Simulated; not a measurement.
**AlGaAs2: levels at named points**

An exercise on one series of results from a longer session: the logs are not shown, and one member is left open.

Program: an electronic-structure code. Level of theory: DFT PBEsol, scalar-relativistic, plane waves, PAW. These are calculated values, not measurements.

That is the level of the relaxation; later steps name their own.

1 further run of the same task is left out (set aside as unsound or not needed).

### The system as given

The structure is orthorhombic, space group Ima2 (No. 46). The conventional cell has a = 8.015 Å, b = 8.015 Å, c = 11.337 Å, α = 90.00°, β = 90.00°, γ = 90.00°. Around Al (site symmetry 2) lie 4 As at 2.45 Å. Al (site symmetry m) has 4 As at 2.45 to 2.46 Å as nearest neighbours. Ga (site symmetry m) has 4 As at 2.45 to 2.46 Å as nearest neighbours. Ga (site symmetry 2) is surrounded by 4 As at 2.45 to 2.46 Å. As (site symmetry 1) has 2 Al at 2.45 Å and 2 Ga at 2.45 Å as nearest neighbours. As (site symmetry m) is surrounded by 3 Ga at 2.46 Å and 1 Al at 2.46 Å. As (site symmetry m) has 3 Al at 2.45 Å and 1 Ga at 2.45 Å as nearest neighbours.

As a file:

```
CELL_PARAMETERS angstrom
-5.66739 5.66739 0.00000
-5.66733 0.00006 5.66852
-0.00006 5.66733 5.66852
ATOMIC_POSITIONS crystal
Al 0.00023 0.99977 0.99977
Al 0.50023 0.99977 0.99977
Al 0.00000 0.50072 0.99929
Ga 0.00001 0.99993 0.50006
Ga 0.50001 0.50006 0.99993
Al 0.50000 0.99929 0.50072
Ga 0.99984 0.50016 0.50016
Ga 0.49984 0.50016 0.50016
As 0.87490 0.87512 0.37489
As 0.37510 0.87512 0.37489
As 0.87502 0.37523 0.37473
As 0.87491 0.87517 0.87502
As 0.37502 0.37473 0.37523
As 0.37491 0.87502 0.87517
As 0.87510 0.37489 0.87512
As 0.37490 0.37489 0.87512
```

It is the result of an earlier relaxation at this level (volume 22.76 Å³/atom; gap on the mesh: 0.90 eV).

The first run:

The input, input.yaml:

```yaml
crystal:
  lattice:
    - [-5.667386748, 5.667386748, 0.0]
    - [-5.6673291517, 5.75964e-05, 5.6685235339]
    - [-5.75964e-05, 5.6673291517, 5.6685235339]
  atoms:
    - { symbol: Al, position: [0.0002341418, -0.0002341418, -0.0002341418] }
    - { symbol: Al, position: [0.5002341418, -0.0002341418, -0.0002341418] }
    - { symbol: Al, position: [-2.7483e-06, 0.5007194917, -0.0007139951] }
    - { symbol: Ga, position: [7.077e-06, -6.92561e-05, 0.5000551021] }
    - { symbol: Ga, position: [0.500007077, 0.5000551021, -6.92561e-05] }
    - { symbol: Al, position: [0.4999972517, -0.0007139951, 0.5007194917] }
    - { symbol: Ga, position: [-0.0001586644, 0.5001586644, 0.5001586644] }
    - { symbol: Ga, position: [0.4998413356, 0.5001586644, 0.5001586644] }
    - { symbol: As, position: [0.8748983554, 0.8751159072, 0.374888359] }
    - { symbol: As, position: [0.3750973784, 0.8751159072, 0.374888359] }
    - { symbol: As, position: [0.8750165256, 0.3752334841, 0.3747334647] }
    - { symbol: As, position: [0.8749079345, 0.8751664755, 0.8750176556] }
    - { symbol: As, position: [0.3750165256, 0.3747334647, 0.3752334841] }
    - { symbol: As, position: [0.3749079345, 0.8750176556, 0.8751664755] }
    - { symbol: As, position: [0.8750973784, 0.374888359, 0.8751159072] }
    - { symbol: As, position: [0.3748983554, 0.374888359, 0.8751159072] }
basis:
  ecutwfc: 420
kpoints:
  mp_grid: { grid: [4, 4, 4] }
  band_path: { path: [VBM, CBM], npoints: 2 }
hamiltonian:
  xc: pbesol
scf:
  occupations: { method: gaussian, width: 0.02 }
output:
  forces: true
  stress: true
  eigenvalues: true
```

Started as:

```sh
> dft run input.yaml --threads 4 --pin off --max-ram 10240MiB --backend cpu --events-out ev --progress --plain --runs-dir out
```

Among the steps run: Band edges over the whole zone; Levels with PBEsol; The run at PBEsol on the hybrid's mesh; The run at HSE06; The run at PBEsol, spin-orbit coupling; Levels with r2SCAN.

One of the session's tables, all rows but one given; the rest of the session is left out.

| level | gap (eV) | least direct gap (eV) |
| --- | --- | --- |
| PBEsol | 0.90 | 0.90 |
| PBEsol on the hybrid's mesh | 0.88 | 0.88 |
| HSE06 | ? | ? |
| PBEsol, spin-orbit coupling | 0.80 | 0.80 |
| r2SCAN | 1.44 | 1.44 |

**Question.** Estimate the row for HSE06.

As computed: gap (eV): 1.86; least direct gap (eV): 1.86. In the column «gap (eV)» it is the highest.

Gaps are by band count over the mesh and the named points; a gap of 0 means that the bands overlap or touch.

Time and hardware: 7 timed runs behind this (inputs of 16 atoms) took 2.9 s to 1.7 min of wall time each (median 38 s), on 4 threads of Intel Xeon 6975P-C (Granite Rapids). For example: PBEsol cell relaxation, 38 s. The hosts were shared, so the times are rough. The program was a development build.
